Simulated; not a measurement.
**Structures of SiBi₃: which is lowest?**

Plane-wave DFT with scalar-relativistic PAW potentials, cutoff 420 eV, Γ-centred meshes chosen by cell and gap, Gaussian smearing with energies taken to zero width. Every cell was relaxed (cell and atoms) in a run of its own, within the symmetry of its start. Functional: PBE.

Relaxed structures (starts from databases or built by putting these elements on another compound's sites):
A. Pm-3m, 4 atoms in the computed cell, a = 4.846 Å; sites (symmetry × multiplicity) Si m-3m × 1, Bi 4/mm.m × 3; start: built
B. R-3c, 8 atoms in the computed cell, a = 7.054 Å, c = 16.520 Å; sites (symmetry × multiplicity) Si -3. × 6, Bi .2 × 18; start: built
C. Pm-3n, 8 atoms in the computed cell, a = 6.136 Å; sites (symmetry × multiplicity) Si m-3. × 2, Bi -4m.2 × 6; start: built

**Question.** Rank them by energy. Could pressure change the order?

**Answer.**
```tsv
structure	group	E − E(lowest) (meV/atom)	V (Å³/atom)	gap on mesh (eV)
B	R-3c	0.0	29.66	0.00
A	Pm-3m	178	28.45	0.00
C	Pm-3n	258	28.87	0.00
```

B is lowest, 178 meV/atom under A. A is denser by 1.21 Å³/atom, so pressure favours it: ΔE/ΔV, with ΔE in eV and 1 eV/Å³ = 160.2 GPa, gives about 24 GPa for equal enthalpy if both cells were rigid; at such pressures compression changes ΔV much, so this is a scale only. Other structures may lie lower than all of these, and vibrations aren't counted.

Spin-orbit coupling is left out, which matters for the bands of heavy elements. For Tl, Pb and Bi spin-orbit coupling shifts energies too.

Timing: 3 timed runs behind this (PBE cell relaxation; inputs of 4 to 8 atoms) took 47 s to 2.5 min of wall time each, on one thread of Arm Neoverse V1. Launch command: `dft run input.yaml --threads 1 --pin off --max-ram 2560MiB --backend cpu --events-out ev --progress --plain --runs-dir out`. The hosts were shared, so the times are rough. The program was a development build.
